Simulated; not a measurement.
Method: DFT PBE, scalar-relativistic, plane waves, PAW. All cells share a 420 eV cutoff and Γ-centred k meshes spaced at most about 0.3 Å⁻¹ (2π included). No spin polarisation.

These are static total energies at zero pressure.

Compare these two cells of MgCd3Te4, each relaxed at this level.

A. Space group P3m1 (No. 156), trigonal, a = 4.661 Å, c = 15.238 Å. Around Mg lie 4 Te at 2.83 Å; Cd on its first site has 4 Te at 2.86–2.87 Å; Cd on its second site is surrounded by 4 Te at 2.86–2.87 Å; Cd on its third site has 4 Te at 2.86–2.87 Å; Te on its first site has 4 Cd at 2.86–2.87 Å; 3 more sites not described.

B. Space group P-4m2 (No. 115), tetragonal, a = 4.670 Å, c = 13.134 Å. Around Mg lie 4 Te at 2.82 Å; around Cd on a site of symmetry -4m2 lie 4 Te at 2.86 Å; around Cd on a site of symmetry 2mm lie 4 Te at 2.86–2.87 Å; around Te on its first site lie 2 Mg at 2.82 Å and 2 Cd at 2.87 Å; around Te on its second site lie 4 Cd at 2.86 Å.

**Question.** Which form is favoured at zero pressure, and by what margin per atom?

**Answer.** They are level within the accuracy (3 meV/atom apart, with B the lower in these runs). A has Mg and Cd ordered on wurtzite sites, space group P3m1 (No. 156), 35.8 Å³/atom and a gap of 0.90 eV on its mesh; B has Mg and Cd ordered on zinc blende sites, space group P-4m2 (No. 115), 35.8 Å³/atom and a gap of 0.96 eV. Both come from invented guesses.

Spin–orbit coupling, which can matter for Te, is left out. Kohn–Sham gaps at this level usually fall short of measured ones. The missing spin–orbit coupling can work the other way here. Cells relaxed within their symmetry can be saddle points.
